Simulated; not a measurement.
Theory: DFT PBE, scalar-relativistic, plane waves, PAW, and for the lanthanide a 4f-in-core norm-conserving potential. All cells share a 660 eV cutoff and Γ-centred k meshes spaced at most about 0.3 Å⁻¹ (about 0.25 or finer for metals, 2π included). No spin polarisation.

These are static total energies at zero pressure.

Task: Order these relaxed structures of PrPb₅ by energy, lowest first, with the energy over the lowest of them.
A.

Space group P6/mmm (No. 191). a = 6.418 Å, b = 6.418 Å, c = 5.800 Å, α = 90.00°, β = 90.00°, γ = 120.00°
```csv
atom,site,symmetry,x,y,z
Pr,1a,6/mmm,0.0000,0.0000,0.0000
Pb,2c,-6m2,0.3333,0.6667,0.0000
Pb,3g,mmm,0.5000,0.0000,0.5000
```

B.

Space group F-43m (No. 216). a = 9.231 Å, b = 9.231 Å, c = 9.231 Å, α = 90.00°, β = 90.00°, γ = 90.00°
```tsv
atom	site	symmetry	x	y	z
Pr	4b	-43m	0.5000	0.0000	0.0000
Pb	16e	.3m	0.3749	0.3749	0.1251
Pb	4d	-43m	0.2500	0.2500	0.7500
```

C.

Space group R-3m:H (No. 166). a = 6.606 Å, b = 6.606 Å, c = 15.737 Å, α = 90.00°, β = 90.00°, γ = 120.00°
```
atom  site  symmetry       x       y       z
  Pr    3b       -3m  0.3333  0.6667  0.1667
  Pb    9e      .2/m  0.1667  0.3333  0.3333
  Pb    6c        3m  0.3333  0.6667  0.8032
```

Result: C (0 meV/atom), B (54 meV/atom), A (130 meV/atom). Forms: C R-3m; B F-43m; A CaCu5 type, P6/mmm. Counting all near atoms (those within 1.25 times the shortest distance at each site; a plus sign parts nearer from farther groups; a slash parts the counts of unlike sites): C has Pr 6+6, Pb 6+6/16; B has Pr 16, Pb 6+6/16; A has Pr 6+12, Pb 8/12. All come from invented guesses. The lowest form computed isn't among them: it has space group P6/mmm (No. 191), 31.5 Å³/atom and lies 58 meV/atom below the best shown.

Spin–orbit coupling, which can matter for Pb, is left out. Cells relaxed within their symmetry can be saddle points. Some candidate types were left out of the draw beforehand, so a known form may be missing.

The lanthanide is trivalent by construction, without f bands, f moments or other valences.
